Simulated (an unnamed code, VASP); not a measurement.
# C4F in VASP and in the unnamed code

INCAR

```
PREC = Accurate ; ENCUT = 520
EDIFF = 1E-6 ; ISMEAR = 0
SIGMA = 0.1 ; LREAL = False
LASPH = True ; NELM = 80
ALGO = Normal ; ISIF = 2
LWAVE = False ; LCHARG = True
LDIPOL = True ; IDIPOL = 3
DIPOL = 0.5 0.5 0.238 ; GGA = PE
IVDW = 12 ; LELF = True
LVHAR = True ; LVACPOTAV = True
NBANDS = 34
```

File KPOINTS:

```
regular mesh
0
Gamma
  6 6 1
```

Contents of POSCAR:

```
C4F
1.0
    4.9314379192      0.0000000000      0.0000000000
   -2.4657189596      4.2707505152      0.0000000000
    0.0000000000      0.0000000000     18.0000000000
C F
8 2
Direct
    0.1666666667      0.3333333333      0.2222222222
    0.1666666667      0.8333333333      0.2222222222
    0.6666666667      0.3333333333      0.2222222222
    0.6666666667      0.8333333333      0.2222222222
    0.3333333333      0.1666666667      0.2222222222
    0.3333333333      0.6666666667      0.2222222222
    0.8333333333      0.1666666667      0.2222222222
    0.8333333333      0.6666666667      0.2222222222
    0.3560257654      0.5000000000      0.3022222222
    0.6439742346      0.5000000000      0.3022222222
```

Input for the unnamed code:

```yaml
crystal:
  lattice:
    - [4.9314379192, 0.0, 0.0]
    - [-2.4657189596, 4.2707505152, 0.0]
    - [0.0, 0.0, 18.0]
  atoms:
    - { symbol: C, position: [0.1666666667, 0.3333333333, 0.2222222222] }
    - { symbol: C, position: [0.1666666667, 0.8333333333, 0.2222222222] }
    - { symbol: C, position: [0.6666666667, 0.3333333333, 0.2222222222] }
    - { symbol: C, position: [0.6666666667, 0.8333333333, 0.2222222222] }
    - { symbol: C, position: [0.3333333333, 0.1666666667, 0.2222222222] }
    - { symbol: C, position: [0.3333333333, 0.6666666667, 0.2222222222] }
    - { symbol: C, position: [0.8333333333, 0.1666666667, 0.2222222222] }
    - { symbol: C, position: [0.8333333333, 0.6666666667, 0.2222222222] }
    - { symbol: F, position: [0.3560257654, 0.5, 0.3022222222] }
    - { symbol: F, position: [0.6439742346, 0.5, 0.3022222222] }
basis:
  ecutwfc: 420
kpoints:
  mp_grid: { grid: [6, 6, 1] }
hamiltonian:
  xc: pbe
  dispersion: d3bj
scf:
  occupations: { method: gaussian, width: 0.1 }
output:
  forces: true
  eigenvalues: true
efield:
  axis: 3
  dipole_correction: true
  ramp_width: 0.04
```

Alike in both runs: task single point; functional PBE; dispersion D3(BJ); k mesh 6 × 6 × 1; occupations gaussian, width 0.1 eV; no spin polarisation.

```csv
,VASP,unnamed code
version,VASP 6.6.1,unnamed code
potentials or method,"VASP PAW PBE potentials, release 64 (C, F)","scalar-relativistic, plane waves, PAW"
plane-wave cutoff (eV),520,420
valence electrons in the cell,46,46
```

```csv
,VASP,unnamed code,unnamed code less VASP
gap on the k mesh at the Fermi level (eV),0.45,0.45,-0.006
least direct gap on the mesh (eV),0.63,0.63,-0.001
rms of the force components (eV/Å),4.811,4.781,-0.0298
```

Atom by atom the forces differ by 0.031 eV/Å (rms over components). The functional is the same, so the differences come from potentials, cutoffs and numerics.

PBE gaps usually lie below the measured ones, often by a third to a half.

How long it took:

- unnamed code: 17 s of wall time on 1 thread of an Arm Neoverse V1, started by `dft run input.yaml --threads 1 --pin off --max-ram 3072MiB --backend cpu --events-out ev --progress --plain --runs-dir out`.

Each time is that of a single run on a host shared with other jobs, which can slow it. A run may also have computed things that aren't shown. The unnamed code was a development build. These times show the scale of the cost.
